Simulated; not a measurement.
Computed with DFT PBE, scalar-relativistic, plane waves, PAW. Settings: cutoff 420 eV, Γ-centred meshes spaced at most about 0.3 Å⁻¹ (2π included), Gaussian smearing. No spin polarisation.

Formation energies are uncorrected and refer to the elements' standard structures at the same level.

These are static total energies at zero pressure. Kohn–Sham gaps at this level usually fall short of measured ones. The reference forms of S and Se are held partly by dispersion forces, which this level lacks.

The competitors are the elements and 6 reference phases of this chemical system (from databases or known types: Cd2S, Cd2SeS, CdS, CdS2, CdSe, CdSe2), relaxed at the same level; other known phases may be missing.

Problem. Propose a crystal containing Cd, Se and S that lies within 0.1 eV/atom of the hull of database phases or under it, with a gap near 0.7 eV.

Solution. Cd4SeS3, space group P3m1 (No. 156), at -0.646 eV/atom against the elements, with a gap of 0.74 eV on its mesh. Around Cd on its first site lie 4 S at 2.57–2.58 Å; Cd on its second site is surrounded by 3 S at 2.58 Å and 1 Se at 2.69 Å; around Se lie 4 Cd at 2.64–2.69 Å; S on its first site is surrounded by 4 Cd at 2.57–2.58 Å; 4 more sites not described.

```
Cd Se S
1.0
     4.24147    0.00000    0.00000
    -2.12073    3.67322    0.00000
     0.00000    0.00000   13.82700
Cd Se S
4 1 3
Direct
  0.33333 0.66667 0.00477
  0.33333 0.66667 0.49427
  0.66667 0.33333 0.24954
  0.66667 0.33333 0.76043
  0.33333 0.66667 0.68851
  0.33333 0.66667 0.19083
  0.66667 0.33333 0.43562
  0.66667 0.33333 0.94603
```

The lowest competing mixture:

| phase | space group | source | share of atoms | ΔE_f (eV/atom) |
| --- | --- | --- | --- | --- |
| CdS | P6_3mc (No. 186) | COD | 0.7500 | -0.660 |
| CdSe | F-43m (No. 216) | Materials Project | 0.2500 | -0.633 |

The candidate lies 7 meV/atom above it. The candidate matches no cell in the subsets of the Crystallography Open Database and the Materials Project at hand. That margin is within the range where metastable phases are often made. Whether it is a true minimum wasn't tested by phonons. Other answers may fit too; this one was computed.
